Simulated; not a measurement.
# ThN (zincblende): other levels of theory at one geometry

The task here is to estimate one member of a computed series from the others.

Method: DFT at several levels, plane waves, PAW.

1 further run of the same task is left out (it didn't finish).

## The structure to begin with

It takes space group F-43m (No. 216, cubic). Conventional cell: a = 5.556 Å, b = 5.556 Å, c = 5.556 Å, α = 90.00°, β = 90.00°, γ = 90.00°. Around Th (site symmetry -43m) lie 4 N at 2.41 Å. N (site symmetry -43m) is surrounded by 4 Th at 2.41 Å.

Structure file:

```
CELL_PARAMETERS angstrom
0.00000 2.77819 2.77819
2.77819 0.00000 2.77819
2.77819 2.77819 0.00000
ATOMIC_POSITIONS crystal
Th 0.00000 0.00000 0.00000
N 0.25000 0.25000 0.25000
```

This cell comes from an earlier session at PBE: 21.443 Å³/atom at 0.00 GPa, on a 10×10×10 mesh, no gap.

Levels to run: PBE+SOC; r²SCAN; PBEsol; LDA; HSE06. Hardware: 2 threads of an Arm CPU, shared host.

The first run:

Input file input.yaml:

```yaml
crystal:
  lattice:
    - [0.0, 2.7781931235, 2.7781931235]
    - [2.7781931235, 0.0, 2.7781931235]
    - [2.7781931235, 2.7781931235, 0.0]
  atoms:
    - { symbol: Th, position: [0.0, 0.0, 0.0] }
    - { symbol: "N", position: [0.25, 0.25, 0.25] }
basis:
  ecutwfc: 420
  ecutrho_ratio: 4
kpoints:
  mp_grid: { grid: [10, 10, 10] }
hamiltonian:
  xc: pbe
scf:
  occupations: { method: gaussian, width: 0.05 }
output:
  forces: true
  stress: true
  eigenvalues: true
  populations: true
  hubbard: { sites: [{ species: Th, l: f }] }
  dos: { projected: true, de: 0.02 }
  write_density: true
  write_potential: true
  elf: true
  volumetric_format: npy
magnetization:
  noncollinear: true
  spin_orbit: true
```

Started as:

```bash
> dft run input.yaml --threads 2 --pin off --max-ram 3072MiB --backend cpu --events-out ev --progress --plain --runs-dir out
```

Among the steps run: PBE+SOC; r²SCAN; PBEsol; LDA; HSE06.

One of the session's tables, all rows but one given; the rest of the session is left out.

```
  level  pressure (GPa)
    PBE             0.0
    LDA               ?
 PBEsol            -3.7
PBE+SOC            -0.8
 r²SCAN             0.1
  HSE06             0.6
```

Q: Estimate the row for LDA from the others.

The run gave: pressure (GPa): -5.9. In the column «pressure (GPa)» it is the lowest.

The pressure runs from -5.9 GPa (LDA) to 0.6 GPa (HSE06); a negative pressure means that level wants a smaller cell, a positive one a larger cell. Total energies of different levels have different zeros and can't be compared.

Limits of these values: Warnings in the runs' records: filled band counts differ across k points, stress exchange threshold loose, stress scf threshold loose.

Wall-clock times with 2 atoms in the input: LDA single point, 2.6 s; PBEsol single point, 3 s; r2SCAN single point, 5.8 s; PBE single point with spin-orbit coupling, 15 s; PBE single point, 24 s; HSE06 single point, 53 s. They ran on 2 threads (processor not recorded). Each time covers all that its run computed. The program was a development build.
